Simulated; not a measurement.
**Two states of NaFeO₂**

```
Na O Fe
1.0
     3.06271    0.00000    0.00000
    -3.06271    5.30478    0.00000
     0.00000   -1.76826    5.11836
Na O Fe
2 4 2
Direct
  0.00000 0.00000 0.00000
  0.00000 0.50000 0.00000
  0.23400 0.23400 0.70200
  0.23400 0.73400 0.70200
  0.76600 0.26600 0.29800
  0.76600 0.76600 0.29800
  0.50000 0.00000 0.50000
  0.50000 0.50000 0.50000
```

Method: PBEsol, with U_eff = 1.54 eV on Fe d, V = 0.66 eV between Fe d and O p within 2.458 Å (all-electron-ortho-atomic projectors); PAW, plane waves to 420 eV, 8×4×4 Γ-centred mesh, fermi-dirac occupations (width 0.0162 eV), atoms fixed.

State A: Fe7 up, Fe8 down (collinear spin). State B: O3 down, O4 down, O5 down, O6 down, Fe7 down, Fe8 down (collinear spin).

Q: Which state is lower, and how do they differ?

A: State A is lower by 27.8 meV an atom at zero smearing.

```
state  free energy (meV/atom)  largest moment in a small sphere (μB)  net moment (μB/cell)  gap on mesh (eV)  pressure (GPa)  largest force (eV/Å)
    A                     0.0                                   3.74                  0.00              0.85             0.6                  0.06
    B                    27.8                                   3.83                 10.00              0.50             2.6                  0.39
```

Origin: a known structure type with other elements, at an estimated volume, so it need not be a known compound. Caveats: gaps of Fe, Co and Ni magnets come out low on these datasets.

Of two timed runs behind this (inputs of 8 atoms), the shorter took 1.8 min of wall time and the longer 2.2 min, on one thread (processor not recorded). Launch command: `dft run input.yaml --threads 1 --pin off --max-ram 2560MiB --backend cpu --events-out ev --progress --plain --runs-dir out`. The program was a development build.
